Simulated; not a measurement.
Computed with DFT PBE, scalar-relativistic, plane waves, PAW. All cells share a 420 eV cutoff and Γ-centred k meshes spaced at most about 0.3 Å⁻¹ (about 0.25 or finer for metals, 2π included). No spin polarisation.

Temperature and zero-point effects are left out.

Compare these two cells of Si₅O, each relaxed at this level.

A.

```
Si O
1.0
     2.73288    0.00000    0.00000
    -1.36644    2.36675    0.00000
     0.00000    0.00000   11.95733
Si O
5 1
Cartesian
  1.3664 0.7889 10.4018
  0.0000 0.0000 8.1435
  1.3664 0.7889 5.9787
  0.0000 0.0000 3.8138
  1.3664 0.7889 1.5555
  0.0000 0.0000 0.0000
```

B.

```
Si O
1.0
     4.87533    0.00000    0.00000
    -2.43767    4.22216    0.00000
     0.00000    0.00000    5.82429
Si O
5 1
Direct
  0.00000 0.00000 0.78321
  0.00000 0.00000 0.21679
  0.50000 0.00000 0.00000
  0.00000 0.50000 0.00000
  0.50000 0.50000 0.00000
  0.00000 0.00000 0.50000
```

Question: Which is lower in energy, and by how much?

Answer: B is lower, by 190 meV/atom. A has space group P-6m2 (No. 187), 12.9 Å³/atom and no gap on its mesh; B has space group P6/mmm (No. 191), 20.0 Å³/atom and no gap. Counting Si atoms around O (those within 1.25 times the shortest such distance or 1.15 times the sum of covalent radii, 1.27 where that leaves under three; the shortest distance is added where it exceeds 1.18 times the sum of covalent radii), A has O 6 from 2.2 Å and B has O 2. B holds Si–Si nets (shortest 2.44 Å); in A the shortest Si–Si distance is 2.68 Å, near bonding range too. The lower one is the more open, so pressure narrows the difference. Both come from invented guesses. The lowest form computed isn't among them: it has space group P-62m (No. 189), 16.5 Å³/atom and lies 56 meV/atom below the best shown.

Cells relaxed within their symmetry can be saddle points. Some structure types and database cells were kept out of the candidates from the start, so a known form may be missing.
